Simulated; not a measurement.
Space group P-3m1 (No. 164). a = 5.751 Å, b = 5.751 Å, c = 5.247 Å, α = 90.00°, β = 90.00°, γ = 120.00°
```tsv
atom	site	symmetry	x	y	z
Cs	2d	3m.	0.3333	0.6667	0.2710
Pt	1a	-3m.	0.0000	0.0000	0.0000
C	2c	3m.	0.0000	0.0000	0.3785
```

Equation of state of this Cs₂PtC₂ structure (not necessarily the ground state), with shape and atoms relaxed at each volume where symmetry leaves them free. Level of theory: DFT PBE, scalar-relativistic, plane waves, PAW.

Cutoff 420 eV; k points 6×6×6 on the computed 5-atom cell (Γ-centred); Gaussian smearing, width 0.02 eV; no spin polarisation.

| V (Å³/atom) | E − E(largest V) (meV/atom) | P (GPa) | gap on mesh (eV) |
| --- | --- | --- | --- |
| 26.451 | 22.21 | 4.03 | 1.23 |
| 27.352 | 3.27 | 2.74 | 1.23 |
| 28.254 | -9.03 | 1.66 | 1.24 |
| 29.156 | -15.79 | 0.77 | 1.23 |
| 30.057 | -17.86 | 0.00 | 1.23 |
| 30.959 | -16.05 | -0.63 | 1.23 |
| 31.861 | -10.96 | -1.16 | 1.20 |
| 33.063 | 0.00 | -1.73 | 1.14 |

Fit a third-order Birch–Murnaghan equation, E = E0 + (9V0B0/16)·[(x − 1)³B0' + (x − 1)²(6 − 4x)] with x = (V0/V)^(2/3), to E(V).

V0 = 30.06 Å³/atom, B0 = 23 GPa, B0' = 4.9.

Spin-orbit coupling is left out, which matters for the bands of heavy elements.

The cell was found from a proposed guess, not taken from experiment.

Time and hardware: of two of the runs behind this (PBE cell relaxation; inputs of 5 atoms), the shorter took 17 s of wall time and the longer 56 s, on one thread of Intel Xeon Platinum 8259CL (Skylake/Cascade Lake). The hosts were shared with other jobs. The program was a development build.
